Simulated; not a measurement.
**Notes on Cs$_{2}$S$_{3}$**

```
Cs S
1.0
     3.91971    5.57807    0.00000
     3.91971   -5.57807    0.00000
     0.00000    0.00000   -8.10058
Cs S
4 6
Direct
  0.57350 0.42650 0.32560
  0.42650 0.57350 0.82560
  0.09870 0.90130 0.04520
  0.90130 0.09870 0.54520
  0.78950 0.21050 0.00000
  0.21050 0.78950 0.50000
  0.06440 0.39700 0.16510
  0.93560 0.60300 0.66510
  0.60300 0.93560 0.16510
  0.39700 0.06440 0.66510
```

The numbers come from plane-wave PAW DFT: PBE, no spin polarisation, 420 eV, 4×4×3 Γ-centred k points, fermi-dirac occupations (width 0.0305 eV). Nothing was relaxed.

Where is the largest force?

The largest is on S5 (and as large on other atoms): 2.25 eV/Å, components (0.00, 0.74, -2.13). It makes 52° with the line to a nearest neighbour, S7 at 2.30 Å.

What is the character of the valence top and the conduction bottom?

Within 0.7 eV of the edges, the states project mainly on S p (95 %) below the gap and on S p (82 %) above it.

Is the cell too large or too small?

The pressure is -2.0 GPa (compression positive), so with the atoms held at these fractions the cell would first shrink; the forces are large, so a full relaxation may end otherwise. The principal stresses -3.8, -2.1, 0.0 GPa differ, so its shape would change too.

Is it stable against the elements?

-0.75 eV an atom against the elements' usual phases (free molecules for gases, crystals otherwise, with no correction for O₂ or N₂), so it is bound against them; other compounds may still compete. Relaxing would lower it.

How is the charge shared?

Bader charges in e: Cs +0.79, S -0.68 to -0.22. In the mean Cs gives up most and S takes most.

What is the band gap?

The gap is 0.92 eV, indirect (the least direct gap found is 0.99 eV).

Origin: a known structure type with other elements, at an estimated volume, so it need not be a known compound. Caveats: atoms or cell far from equilibrium.

Timing: the run behind this (10 atoms in its input) took 2.6 min on one thread (processor not recorded). The program was a development build.
